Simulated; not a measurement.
A relaxed cell of Cd3HgO4 is given with its symmetry left out. The cell was found from a structure generator's guess, not taken from experiment.

Computed with DFT PBE, scalar-relativistic, plane waves, PAW. Cutoff 420 eV, Γ-centred mesh, Gaussian smearing, no spin polarisation.

```yaml
crystal:
  lattice:
    - [-2.38730, 2.38730, 4.88055]
    - [2.38730, -2.38730, 4.88055]
    - [2.38730, 2.38730, -4.88055]
  atoms:
    - { symbol: Cd, position: [0.25000, 0.75000, 0.50000] }
    - { symbol: Cd, position: [0.75000, 0.25000, 0.50000] }
    - { symbol: Cd, position: [0.50000, 0.50000, 0.00000] }
    - { symbol: Hg, position: [0.00000, 0.00000, 0.00000] }
    - { symbol: O, position: [0.00000, 0.50000, 0.50000] }
    - { symbol: O, position: [0.73991, 0.73991, 0.00000] }
    - { symbol: O, position: [0.50000, 0.00000, 0.50000] }
    - { symbol: O, position: [0.26009, 0.26009, 0.00000] }
```

Formation energies are uncorrected and refer to the elements' standard structures at the same level (O₂ as a molecule). The references include crystalline Hg.

(1) Find its symmetry and describe it.

(2) How far does it lie from the elements in energy?

(3) Is it a metal?

Results:

(1) I4/mmm (No. 139), with Cd and Hg ordered on rock salt sites. Conventional cell: a = 4.775 Å, c = 9.761 Å. Around Cd on a site of symmetry -4m2 lie 6 O at 2.39–2.44 Å; Cd on a site of symmetry 4/mmm has 6 O at 2.34–2.39 Å; around Hg lie 4 O at 2.39 Å and 2 O at 2.54 Å; O on a site of symmetry mmm has 2 Hg at 2.39 Å and 4 Cd at 2.39–2.44 Å; 1 more site not described.

(2) −0.79 eV/atom. Whether it is stable depends on the other phases of the system, which aren't compared here.

(3) Yes, bands cross the Fermi level on the 12×12×12 mesh, though with few states there, as in a semimetal.

The last run used a 12×12×12 mesh for its 8-atom cell and Gaussian smearing of 0.10 eV. These runs have no spin–orbit coupling, which can matter for Hg. A structure relaxed within its symmetry needn't be a true minimum.

Wall times with 8 atoms in the input, where recorded: PBE single point, 5.5 s; PBE cell relaxation (2 runs), 46 to 58 s each. They ran on one thread of Intel Xeon 6975P-C (Granite Rapids). Launch command: `dft run input.yaml --threads 1 --pin off --max-ram 2560MiB --backend cpu --events-out ev --progress --plain --runs-dir out`. This isn't a like-for-like benchmark. The hosts were shared with other jobs. The program was a development build.
